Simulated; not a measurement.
# Gd2SeO2 with scf.mixing.algorithm, scf.mixing.beta, hamiltonian.hubbard changed

Computed with a plane-wave PAW code (scalar-relativistic, PAW set soft_2): PBEsol+U (Gd 6 eV), collinear spin, 420 eV cutoff, k-mesh 9×9×4. These are the settings of the reference run.

Cell:

```yaml
crystal:
  lattice:
    - [3.86390, 0.00000, 0.00000]
    - [-1.93195, 3.34624, 0.00000]
    - [0.00000, 0.00000, 6.82969]
  atoms:
    - { symbol: Gd, position: [0.33333, 0.66667, 0.28908] }
    - { symbol: Gd, position: [0.66667, 0.33333, 0.71092] }
    - { symbol: O, position: [0.33333, 0.66667, 0.62592] }
    - { symbol: O, position: [0.66667, 0.33333, 0.37408] }
    - { symbol: Se, position: [0.00000, 0.00000, 0.00000] }
```

The reference run of this cell is solved again as a single point with these keys changed:

| key | reference run | changed run |
| --- | --- | --- |
| scf.mixing.algorithm | not typed | broyden |
| scf.mixing.beta | not typed | 0.5 |
| hamiltonian.hubbard | {sites: [{species: Gd, l: f, u_eff: 6.0}]} | {sites: [{species: Gd, l: f, u_eff: 5.0}], double_counting: fll} |

Problem. How far do the results move?

Solution. 

```
               quantity  reference run  changed run
         pressure (GPa)            0.0         -0.2
   largest force (eV/Å)           0.00         0.01
   gap on the mesh (eV)           1.80         1.81
moment of the cell (μB)          14.00        14.00
```

The Hamiltonian isn't the same, so energies aren't compared. It took 16 iterations.

Caveats: the reference run: open f or d shells may hold a state above the lowest; a single point, atoms not relaxed again; a change of U can also leave the f or d shell in another state; semilocal functionals make gaps too small and can close them.

Cost: of two timed runs behind this (inputs of 5 atoms), the shorter took 6.9 s of wall time and the longer 23 s, on 8 threads of Arm Neoverse V1. Of these: PBEsol+U cell relaxation, 23 s. Launch command: `dft run input.yaml --threads 8 --pin off --max-ram 14336MiB --backend cpu --events-out ev --progress --plain --runs-dir out`. The hosts were shared with other jobs. The program was a development build.
